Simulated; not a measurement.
# Understanding LaSb in the zincblende structure from first principles

The computed numbers are results of r²SCAN, scalar-relativistic (no spin polarisation) in a plane-wave PAW code at 500 eV, Γ-centred 6×6×6 mesh, 0.05 eV Gaussian smearing; PAW files: the program's generated set soft_2.

This is a trial structure; measured cells of the compound in the Crystallography Open Database are in space group Fm-3m (rock salt).

The relaxed structure (symmetry read at 0.01 Å). Symmetry: F-43m, No. 216, cubic system. The conventional cell has a = 7.276 Å, b = 7.276 Å, c = 7.276 Å, α = 90.00°, β = 90.00°, γ = 90.00°. La (site symmetry -43m) has 4 Sb at 3.15 Å as nearest neighbours. Sb (site symmetry -43m) has 4 La at 3.15 Å as nearest neighbours. (Shells end 15 % past the nearest neighbour.)

Question: Should it be a metal or an insulator?

Answer: Formal charges La³⁺, Sb³⁻ balance and leave closed shells on every ion, so a band insulator is expected, and the gap is 1.54 eV.

Question: What kind of gap is it?

Answer: It is direct, 1.54 eV. Within 0.6 eV of the edges the projected states are 70 % Sb 5p at the top of the valence band and 79 % La 5d at the bottom of the conduction band. The valence edge mixes anion p with metal states, so the bond is partly covalent and the gap isn't a plain transfer from Sb to La.

Question: How ionic is it?

Answer: Bader charges against formal ones: La +1.62 (+3), Sb −1.62 (−3). The cations give up 54 % of the formal charge; Bader charges stay under formal ones because the anions' density reaches into the cations' basins, the more so the higher the formal charge and the softer the anion.

Question: How stiff is it, in energy terms?

Answer: B0·V0 = 34.6 GPa × 48.15 Å³ = 10.40 eV/atom sets the scale: near the minimum ΔE ≈ ½ B0 V0 x², with x = V/V0 − 1, and a pressure of 0.3 GPa squeezes the volume by about 1 %. At the ends of the curve: x = −4.0 % predicts 8.3 meV/atom and the run gives 8.9; x = +7.0 % predicts 25.5 meV/atom and the run gives 22.8. Compression costs more and expansion less than the parabola says, since the crystal stiffens as it shrinks; B0′ measures that.

Question: Which Debye temperature follows from the elastic moduli?

Answer: K = 35 GPa and G = 2.4 GPa (Hill). With a density of 4.494 g/cm³ (mean mass 130.3 u, 48.16 Å³/atom), K = 34.6 and G = 2.42 GPa from the unrounded constants, v_l = √((K + 4G/3)/ρ) = 2900 m/s and v_t = √(G/ρ) = 730 m/s. The mean [(1/v_l³ + 2/v_t³)/3]^(−1/3) is 840 m/s, and θ_D = (ħ/k_B)(6π²/V)^(1/3) v_m ≈ 68 K, with V the volume an atom.

All results together:

| Quantity | Value |
| --- | --- |
| Volume | 48.16 Å³/atom |
| Band gap | 1.54 eV |
| Smallest direct gap | 1.54 eV |
| Bader charges | La 1.62; Sb -1.62 e |
| f electrons (orthogonalised atomic orbitals) | La 0.15 |
| Formation energy from the elements (0 K, uncorrected) | -0.97 eV/atom |
| Bulk modulus (Birch–Murnaghan) | 35 GPa |
| Pressure derivative B0′ | 3.9 |
| Shear modulus (Hill) | 2.4 GPa |
| Young's modulus | 7.1 GPa |
| Poisson's ratio | 0.47 |
| Elastically stable | barely (least eigenvalue 1.8 GPa), so the shear moduli are uncertain |

Semilocal functionals underestimate band gaps, commonly by a third or more. No spin–orbit coupling, a notable omission for heavy elements.

Wall times with 2 atoms in the input, where recorded: r2SCAN single point (6 runs), 1.4 to 8.7 s each; r2SCAN elastic-constant run, 26 s. They ran on 2 threads (processor not recorded). This isn't a like-for-like benchmark. The program was a development build.
